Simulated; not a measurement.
# ZrO2: the cost of one run

Program: an electronic-structure code. Level of theory: DFT r²SCAN, all-electron LAPW, scalar-relativistic unless said. These are calculated values, not measurements.

The COD entry's cell or inner coordinates are ideal or old and differ from later refinements, so a difference from it is no clean test against experiment.

## (1) Starting point

Symmetry: Fm-3m, No. 225, cubic system. Conventional cell: a = 5.089 Å, b = 5.089 Å, c = 5.089 Å, α = 90.00°, β = 90.00°, γ = 90.00°. Zr (site symmetry m-3m) has 8 O at 2.20 Å as nearest neighbours. O (site symmetry -43m) has 4 Zr at 2.20 Å as nearest neighbours.

Coordinates:

```xyz
3
Lattice="0.0000 2.5447 2.5447 2.5447 0.0000 2.5447 2.5447 2.5447 0.0000" Properties=species:S:1:pos:R:3 pbc="T T T"
Zr    0.0000    0.0000    0.0000
O     1.2724    1.2724    1.2724
O     3.8171    3.8171    3.8171
```

Cartesian axes are those of the input's lattice vectors. The structure goes back to a database entry.

## (2) Reference run, LAPW

input.yaml

```yaml
crystal:
  lattice:
    - [0.0, 2.544719694, 2.544719694]
    - [2.544719694, 0.0, 2.544719694]
    - [2.544719694, 2.544719694, 0.0]
  atoms:
    - { symbol: Zr, position: [0.0, 0.0, 0.0] }
    - { symbol: O, position: [0.25, 0.25, 0.25] }
    - { symbol: O, position: [0.75, 0.75, 0.75] }
kpoints:
  mp_grid: { grid: [6, 6, 6] }
scf:
  occupations: { method: fixed }
hamiltonian:
  xc: r2scan
  pseudopotentials: { kind: all_electron, lapw: { basis_error: 0.001 } }
phonons:
  qmesh: [2, 2, 2]
  qpath:
    path:
      - [0.0, 0.0, 0.0]
      - [0.5, 0.0, 0.5]
      - [0.625, 0.25, 0.625]
      - [0.375, 0.375, 0.75]
      - [0.0, 0.0, 0.0]
      - [0.5, 0.5, 0.5]
      - [0.5, 0.25, 0.75]
      - [0.5, 0.0, 0.5]
    npoints: 6
  temperatures: { t_min: 0, t_max: 1000, t_step: 100 }
```

On the command line:

```
$ dft run input.yaml --threads 2 --pin off --max-ram 6144MiB --backend cpu --events-out ev --progress --plain --runs-dir out
```

What time and memory should one allow on 2 threads of Arm Neoverse V1, shared host?

About 5 min, with a peak of 0.82 GiB.
